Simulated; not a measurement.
# Al: what the functional changes, part 2 of 2

Aim: hold the geometry of Al and change the functional (LDA, PBEsol, r²SCAN), with LAPW and PAW, to see how pressure and electronic structure move. Some runs scale the volume too.

Several functionals; a cell built from a prototype (sc type), not taken from measurement. Earlier steps stand in the parts before.

## (11) r²SCAN, PAW

File input.yaml:

```yaml
crystal:
  lattice:
    - [2.7215709975, 0.0, 0.0]
    - [0.0, 2.7215709975, 0.0]
    - [0.0, 0.0, 2.7215709975]
  atoms:
    - { symbol: Al, position: [0.0, 0.0, 0.0] }
kpoints:
  mp_grid: { grid: [15, 15, 15] }
  band_path:
    path:
      - [0.0, 0.0, 0.0]
      - [0.0, 0.5, 0.0]
      - [0.5, 0.5, 0.0]
      - [0.0, 0.0, 0.0]
      - [0.5, 0.5, 0.5]
      - [0.0, 0.5, 0.0]
      - [0.5, 0.5, 0.5]
      - [0.5, 0.5, 0.0]
    npoints: 5
scf:
  occupations: { method: fermi_dirac, width: 0.05 }
hamiltonian:
  xc: r2scan
  pseudopotentials: { kind: paw }
output:
  forces: true
  stress: true
  eigenvalues: true
  efg: { contact_densities: true }
```

What it wrote, shortened:

```text
[...]
Pseudopotentials: kind: paw
Pseudopotential: Al, paw, valence charge 3, recommended cutoff 500 eV (meta_gga)
Functional definition: r2SCAN
[...]
Crystal: 1 atoms, lattice volume = 20.159 Å³
Basis set: ecut = 500 eV, 485 PW (Γ), exchange–correlation on 80×80×80 points (64 copies of the dense FFT grid, shifted against one another)
Bands: 6, of which v1, the nominal top of the filled ones, is band 2 counted from 1 (1 counted from 0)
Symmetry: 48 space group operations
Space group: Pm-3m (ITA 221), of the structure as read, at distance tolerance 2.7e-5 Å
k-points: 120 of 3375
[...]
SCF iter   1: F=—  HF=-539.948715 eV  |F-HF|=—  |Δ(HF+E_count)|=         —  Δρ=3.56e-3  dr2=3.79e-3  dr2_τ=2.52e-3  ethr=1.77e-3  ⟨swp⟩=4.9  Hψ=6527  notcnv=0
[...]
SCF iter   6: F=-539.958741 eV  HF=-539.958741 eV  |F-HF|=3.22e-11  |Δ(HF+E_count)|=   9.70e-9  Δρ=2.32e-7  dr2=1.17e-11  dr2_τ=1.72e-13  ethr=1.24e-10  ⟨swp⟩=2.9  Hψ=2559  notcnv=0
[...]
NSCF: frozen V_eff on 36 k-points
SCF converged after 6 iterations
Free energy (F): -539.958741 eV
[...]
E sigma→0 (E₀):  -539.957487 eV
Entropy (-TS):   -0.002508 eV (-2.508 meV/atom)
Fermi energy:    5.565119 eV
[...]
--- Forces (eV/Å), atoms counted from 1 ---
  atom   1  Al     0.00000000    -0.00000000     0.00000000
[...]
--- Stress (GPa, compression-positive) ---
       -0.876829       0.000000       0.000000
        0.000000      -0.876829       0.000000
        0.000000       0.000000      -0.876829
  P = ⅓ Tr σ = -0.8768 GPa (-8.768 kbar)
--- PAW observables at the nuclei: V_zz in 10²¹ V/m², potentials from the cell's mean, atoms counted from 1 ---
  atom   1  Al V_zz =    +0.000000   η = 0.0000   by run symmetry: forbidden
            electrostatic potential = -1226.681670 V   contact ρ = 10070.815803 e/Å³
--- Band table (eV; the first three rows and the last of 120) ---
  k-point 0: bands = ["-4.5312", "14.0151", "14.0151", "15.3860", "15.3860", "15.3860"]
[...]
```

Run time: 2.9 s. Hardware: 1 thread, shared host.

In short: pressure -0.88 GPa; no gap.

## (12) r²SCAN, LAPW, volume × 0.96

File input.yaml:

```yaml
crystal:
  lattice:
    - [2.684788502, 0.0, 0.0]
    - [0.0, 2.684788502, 0.0]
    - [0.0, 0.0, 2.684788502]
  atoms:
    - { symbol: Al, position: [0.0, 0.0, 0.0] }
kpoints:
  mp_grid: { grid: [15, 15, 15] }
scf:
  occupations: { method: fermi_dirac, width: 0.05 }
hamiltonian:
  xc: r2scan
  pseudopotentials: { kind: all_electron, lapw: { basis_error: 0.0005 } }
output:
  forces: true
  stress: true
  eigenvalues: true
```

What it wrote, shortened:

```text
LAPW: plane waves up to 6.835 Å⁻¹, error target 5.0e-4 eV per atom; small_component_spin mean_spin; Al in spheres of 1.342 Å, 11 of its electrons in bands, Dirac shells []
[...]
[... 3 set-up lines as earlier in the session ...]
[...]
Crystal: 1 atoms, lattice volume = 19.352 Å³
Basis set: ecut = 178.01299548867118 eV, 93 PW (Γ), exchange–correlation at level 3
Bands: 10, of which v1, the nominal top of the filled ones, is band 6 counted from 1 (5 counted from 0)
[... 2 set-up lines as earlier in the session ...]
k-points: 120 of 3375
[...]
SCF iter   1: F=—  HF=-6610.049630 eV  |F-HF|=—  |Δ(HF+E_count)|=         —  Δρ=8.93e-3  dr2=8.72e-3  dr2_τ=2.29e-3  ethr=7.91e-5  ⟨swp⟩=3.4  Hψ=9335  notcnv=0
[...]
the basis was enlarged: its passes take 1.3 MiB over the memory plan, 1 of 1 planned eigensolver slots
SCF iter   5: F=-6610.099351 eV  HF=-6610.099351 eV  |F-HF|=9.13e-8  |Δ(HF+E_count)|=   7.99e-6  Δρ=6.58e-6  dr2=6.37e-9  dr2_τ=6.14e-8  ethr=1.99e-9  ⟨swp⟩=3.1  Hψ=3239  notcnv=0
[...]
SCF converged after 5 iterations
Free energy (F): -6610.099351 eV
[...]
E sigma→0 (E₀):  -6610.098092 eV
Entropy (-TS):   -0.002518 eV (-2.518 meV/atom)
Fermi energy:    7.522937 eV
[...]
--- Forces (eV/Å), atoms counted from 1 ---
  atom   1  Al    -0.00000000     0.00000000     0.00000000
[...]
--- Stress (GPa, compression-positive) ---
        1.679267      -0.000000       0.000000
       -0.000000       1.679267       0.000000
        0.000000       0.000000       1.679267
  P = ⅓ Tr σ = 1.6793 GPa (16.793 kbar)
--- Band table (eV; the first three rows and the last of 120) ---
  k-point 0: bands = ["-99.1467", "-58.8202", "-58.8202", "-58.8202", "-2.8381", "16.1179", "16.1179", "17.6667", "17.6667", "17.6667"]
[...]
```

Wall time 4 s (1 thread, shared host).

Result: pressure 1.68 GPa; no gap.

## (13) r²SCAN, PAW, volume × 0.96

Changes to input.yaml since step 12:

```diff
@@ -13,3 +13,3 @@
   xc: r2scan
-  pseudopotentials: { kind: all_electron, lapw: { basis_error: 0.0005 } }
+  pseudopotentials: { kind: paw }
 output:
@@ -18 +18,2 @@
   eigenvalues: true
+  efg: { contact_densities: true }
```

What it wrote, shortened:

```text
[...]
[... 3 set-up lines as earlier in the session ...]
[...]
Crystal: 1 atoms, lattice volume = 19.352 Å³
Basis set: ecut = 500 eV, 461 PW (Γ), exchange–correlation on 80×80×80 points (64 copies of the dense FFT grid, shifted against one another)
Bands: 6, of which v1, the nominal top of the filled ones, is band 2 counted from 1 (1 counted from 0)
[... 2 set-up lines as earlier in the session ...]
k-points: 120 of 3375
[...]
SCF iter   1: F=—  HF=-539.946270 eV  |F-HF|=—  |Δ(HF+E_count)|=         —  Δρ=3.63e-3  dr2=3.67e-3  dr2_τ=2.91e-3  ethr=1.77e-3  ⟨swp⟩=4.7  Hψ=6499  notcnv=0
[...]
SCF iter   6: F=-539.957038 eV  HF=-539.957038 eV  |F-HF|=2.66e-10  |Δ(HF+E_count)|=   3.26e-8  Δρ=7.10e-7  dr2=7.93e-11  dr2_τ=4.49e-13  ethr=3.78e-10  ⟨swp⟩=3.1  Hψ=2600  notcnv=0
[...]
SCF converged after 6 iterations
Free energy (F): -539.957038 eV
[...]
E sigma→0 (E₀):  -539.955776 eV
Entropy (-TS):   -0.002524 eV (-2.524 meV/atom)
Fermi energy:    5.928763 eV
[...]
--- Forces (eV/Å), atoms counted from 1 ---
  atom   1  Al    -0.00000000    -0.00000000     0.00000000
[...]
--- Stress (GPa, compression-positive) ---
        1.644849       0.000000       0.000000
       -0.000000       1.644849       0.000000
        0.000000       0.000000       1.644849
  P = ⅓ Tr σ = 1.6448 GPa (16.448 kbar)
--- PAW observables at the nuclei: V_zz in 10²¹ V/m², potentials from the cell's mean, atoms counted from 1 ---
  atom   1  Al V_zz =    +0.000000   η = 0.0000   by run symmetry: forbidden
            electrostatic potential = -1227.230554 V   contact ρ = 10070.674683 e/Å³
--- Band table (eV; the first three rows and the last of 120) ---
  k-point 0: bands = ["-4.4229", "14.4726", "14.4726", "16.0695", "16.0695", "16.0695"]
[...]
```

Run time: 2.3 s. Hardware: 1 thread, shared host.

Read from it: pressure 1.64 GPa; no gap.

## (14) Comparison

| run | pressure (GPa) | SCF cycles, all passes |
| --- | --- | --- |
| LDA, LAPW | -2.48 | 5 |
| LDA, PAW | -2.46 | 6 |
| LDA, LAPW, volume × 0.96 | -0.18 | 5 |
| LDA, PAW, volume × 0.96 | -0.15 | 6 |
| PBEsol, LAPW | -1.33 | 5 |
| PBEsol, PAW | -1.32 | 6 |
| PBEsol, LAPW, volume × 0.96 | 1.14 | 5 |
| PBEsol, PAW, volume × 0.96 | 1.16 | 6 |
| r²SCAN, LAPW | -0.85 | 5 |
| r²SCAN, PAW | -0.88 | 6 |
| r²SCAN, LAPW, volume × 0.96 | 1.68 | 5 |
| r²SCAN, PAW, volume × 0.96 | 1.64 | 6 |

## (15) What came out

This closing draws on all 2 parts.

| quantity | value |
| --- | --- |
| pressure, LDA (LAPW) | -2.48 GPa |
| pressure, PBEsol (LAPW) | -1.33 GPa |
| pressure, r²SCAN (LAPW) | -0.85 GPa |
| pressure, LDA, LAPW, volume × 0.96 | -0.18 GPa |
| pressure, PBEsol, LAPW, volume × 0.96 | 1.14 GPa |
| pressure, r²SCAN, LAPW, volume × 0.96 | 1.68 GPa |

**Reading.** At the same cell the pressure rises in the order LDA (-2.5 GPa) < PBEsol (-1.3 GPa) < r²SCAN (-0.8 GPa) (LAPW): the lower it is, the smaller the cell that the functional wants. A straight line through the two LDA volumes puts zero pressure near 19.29 Å³/atom. A straight line through the two PBEsol volumes puts zero pressure near 19.72 Å³/atom. A straight line through the two r²SCAN volumes puts zero pressure near 19.89 Å³/atom. Over the pairs set side by side here (LDA, LDA, PBEsol, PBEsol, r²SCAN, r²SCAN), PAW stays within 0.03 GPa of LAPW.
